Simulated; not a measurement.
SiBN$_{2}$ (P-3m1) at 2 levels of theory

One geometry, relaxed with PBE; plane waves with PAW potentials, scalar-relativistic. No spin polarisation. Gaps are the least over mesh and band path; pressure is positive in compression.

Space group P-3m1 (No. 164). a = 2.692 Å, b = 2.692 Å, c = 16.173 Å, α = 90.00°, β = 90.00°, γ = 120.00°
```tsv
atom	site	symmetry	x	y	z
Si	2c	3m.	0.0000	0.0000	0.0753
B	2d	3m.	0.3333	0.6667	0.3724
N	2d	3m.	0.6667	0.3333	0.3724
N	2d	3m.	0.3333	0.6667	0.1166
```

| level | cutoff (eV) | k mesh | gap (eV) | pressure (GPa) |
| --- | --- | --- | --- | --- |
| PBE | 420 | 12×12×2 | 0.68 | 0.0 |

**Question.** What comes out on the same cell with r2SCAN?

**Answer.**
```json
{"level": "r2SCAN", "cutoff (eV)": "500", "k mesh": "12×12×2", "gap (eV)": "0.97", "pressure (GPa)": "-3.1"}
```

The cell holds layers, chains or molecules and no dispersion correction was added, so their binding is poorly described.

The cell was found from a proposed guess, not taken from experiment.

Time and hardware: 4 of the runs behind this (inputs of 8 atoms) needed 16 s to 2.7 min of wall time each, on one thread of Arm Neoverse V1. The hosts were shared, and the program was a development build.
